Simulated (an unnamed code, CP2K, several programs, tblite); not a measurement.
Energy against volume for an ordered 8-atom cell of SrCa₃Se₄ on the rocksalt lattice (Pm-3m), at fixed shape and fractional coordinates, computed by several methods (PBE and r2SCAN, where shown, with plane waves in the unnamed code); the cell shown is that of r2SCAN. Space group Pm-3m (No. 221), cubic; conventional cell a = 6.031 Å, 27.42 Å³ an atom. Ca has 6 Se at 3.02 Å; Se has 4 Ca at 3.02 Å and 2 Sr at 3.02 Å; Sr has 6 Se at 3.02 Å; Se has 6 Ca at 3.02 Å. Spin-unpolarised throughout. Whether this structure exists isn't addressed. Energies count from each curve's lowest point; fits are third-order Birch-Murnaghan.

```cif
data_structure
_symmetry_space_group_name_H-M 'Pm-3m'
_symmetry_Int_Tables_number 221
_cell_length_a 6.0307
_cell_length_b 6.0307
_cell_length_c 6.0307
_cell_angle_alpha 90.000
_cell_angle_beta 90.000
_cell_angle_gamma 90.000
_cell_volume 219.33
loop_
_atom_site_label
_atom_site_type_symbol
_atom_site_symmetry_multiplicity
_atom_site_Wyckoff_symbol
_atom_site_fract_x
_atom_site_fract_y
_atom_site_fract_z
_atom_site_occupancy
Ca1 Ca 3 d 0.50000 0.00000 0.00000 1
Se1 Se 3 c 0.00000 0.50000 0.50000 1
Sr1 Sr 1 b 0.50000 0.50000 0.50000 1
Se2 Se 1 a 0.00000 0.00000 0.00000 1
```

PBE/DZVP (CP2K), on the shape of the cell shown:

| V (Å³/atom) | E (meV/atom) |
| --- | --- |
| 24.127 | 99.14 |
| 25.772 | 28.33 |
| 27.417 | 0.00 |
| 29.062 | 3.13 |
| 30.707 | 29.58 |

V₀ = 28.03 Å³ an atom and B₀ = 46 GPa.

PBE/SZV (CP2K), on the shape of the cell shown:
```csv
V (Å³/atom),E (meV/atom)
24.127,310.99
25.772,159.68
27.417,67.11
29.062,17.67
30.707,0.00
```
The lowest point is an end point, so the minimum isn't bracketed.

GFN2-xTB (tblite), on the shape of the cell shown, as a cluster of 64 atoms at the zone centre:
```
V (Å³/atom)  E (meV/atom)
     24.127        136.08
     25.772         82.66
     27.417         53.71
     29.062          0.00
     30.707          2.65
```
The points scatter about a smooth fit, so no fit is quoted.

light PBE (260 eV, its own mesh), on the shape of the cell shown:

| V (Å³/atom) | E (meV/atom) |
| --- | --- |
| 25.223 | 53.35 |
| 26.320 | 32.02 |
| 27.417 | 0.00 |
| 28.513 | 10.55 |
| 29.610 | 27.59 |
| 30.707 | 32.33 |

The points scatter about a smooth fit, as a low cutoff and a light mesh can make them, so no fit is quoted.

**Question.** r2SCAN, on the shape of its own relaxed cell, gives
```
V (Å³/atom)  E (meV/atom)
     25.772         16.99
     26.594          4.01
     27.417          0.00
     28.239          3.68
     29.062         13.94
```
What equilibrium volume and bulk modulus follow?

**Answer.** V₀ = 27.41 Å³ an atom and B₀ = 50 GPa.

Wall time of the runs, where recorded: PBE single point in the unnamed code (6 runs, 8 atoms), 1 to 1.7 s each on 2 threads; r2SCAN single point in the unnamed code (5 runs, 8 atoms), 10 to 11 s each on 2 threads. They ran on Arm Neoverse V1. The hosts were shared with other jobs. The unnamed code was a development build.
